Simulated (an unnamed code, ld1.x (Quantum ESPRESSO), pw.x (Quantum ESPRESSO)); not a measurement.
## What a changed setting does to a pw.x run (bcc Al)

Potential: ultrasoft, ld1.x (Quantum ESPRESSO) 7.5, PBEsol; core [Ne], reference 3s2 3p1; waves: 3s (bound): rcut 1.40, rcutus 1.90 bohr; 3s channel at -0.38 Ry: rcut 1.40, rcutus 1.90 bohr; 3p (bound): rcut 1.85, rcutus 2.00 bohr; 3p channel at 0.45 Ry: rcut 1.85, rcutus 2.00 bohr; 3d channel at 0.4 Ry: rcut 1.55, rcutus 1.65 bohr; local part: all-electron potential smoothed inside 1.70 bohr (lloc = -1); core correction: none; augmentation: built from norm-conserving waves at rcut, not smoothed further.

The reference run (k-mesh 14³, cutoffs 40/600 Ry, Fermi–Dirac 0.01 Ry, mixing_beta 0.4, conv_thr 1e-9, no spin) gives 0.48 GPa at 16.575 Å³/atom, where all-electron LAPW gives 0.16 GPa. This run, with its own iteration cap, changes tot_charge to -2, a wrong or extreme entry chosen on purpose.

```
&control
  calculation='scf', prefix='x', pseudo_dir='./', outdir='./tmp', tstress=.true., disk_io='none'
/
&system
  ibrav=0, nat=1, ntyp=1, ecutwfc=40, ecutrho=600, nbnd=8,
  occupations='smearing', smearing='fd', degauss=0.01, tot_charge=-2
/
&electrons
  conv_thr=1e-09, mixing_beta=0.4, electron_maxstep=70
/
ATOMIC_SPECIES
Al 1.0 Al.UPF
CELL_PARAMETERS angstrom
  -1.60619344 1.60619344 1.60619344
  1.60619344 -1.60619344 1.60619344
  1.60619344 1.60619344 -1.60619344
ATOMIC_POSITIONS crystal
Al 0.0000 0.0000 0.0000
K_POINTS automatic
14 14 14 0 0 0
```

```bash
pw.x < Al.scf.in > Al.scf.out
```

**Question.** How does the run end?

**Answer.** It converges in 6 iterations; the free energy moves by +18.35 eV/atom and the pressure by +223.23 GPa. The cell is charged against a uniform background, so energy and pressure depend on the zero of the potential and are not those of the crystal.

```
Message from routine setup:
     using ibrav=0 with symmetry is DISCOURAGED, use correct ibrav instead
     lattice parameter (alat)  =       5.2572  a.u.
     unit-cell volume          =     111.8536 (a.u.)^3
     number of electrons       =         5.00
     number of Kohn-Sham states=            8
     kinetic-energy cutoff     =      40.0000  Ry
     charge density cutoff     =     600.0000  Ry
     scf convergence threshold =      1.0E-09
     Exchange-correlation= PBESOL
     number of k points=   104  Fermi-Dirac smearing, width (Ry)=  0.0100
     iteration #  1     ecut=    40.00 Ry     beta= 0.40
     total energy              =      -2.81142201 Ry
     estimated scf accuracy    <       0.00835476 Ry
     iteration #  2     ecut=    40.00 Ry     beta= 0.40
     total energy              =      -2.81066744 Ry
     estimated scf accuracy    <       0.00243770 Ry
     iteration #  3     ecut=    40.00 Ry     beta= 0.40
     total energy              =      -2.81080771 Ry
     estimated scf accuracy    <       0.00001564 Ry
     iteration #  4     ecut=    40.00 Ry     beta= 0.40
     total energy              =      -2.81081032 Ry
     estimated scf accuracy    <       0.00000010 Ry
     iteration #  5     ecut=    40.00 Ry     beta= 0.40
     total energy              =      -2.81081034 Ry
     estimated scf accuracy    <       0.00000002 Ry
     iteration #  6     ecut=    40.00 Ry     beta= 0.40
     the Fermi energy is    10.5651 ev
!    total energy              =      -2.81081034 Ry
     estimated scf accuracy    <          1.7E-10 Ry
     smearing contrib. (-TS)   =      -0.00205596 Ry
     The total energy is F=E-TS. E is the sum of the following terms:
     one-electron contribution =       5.68343037 Ry
     hartree contribution      =       0.01286134 Ry
     xc contribution           =      -3.10962042 Ry
     ewald contribution        =      -5.39542568 Ry
     convergence has been achieved in   6 iterations
          total   stress  (Ry/bohr**3)                   (kbar)     P=     2237.18
     Message from routine punch:
     Nothing written, as per user request (disk_io='none')
```

The run took about 6.9 s on one core of a shared host (Neoverse-V1, 64 threads, 495 GiB, load 22).
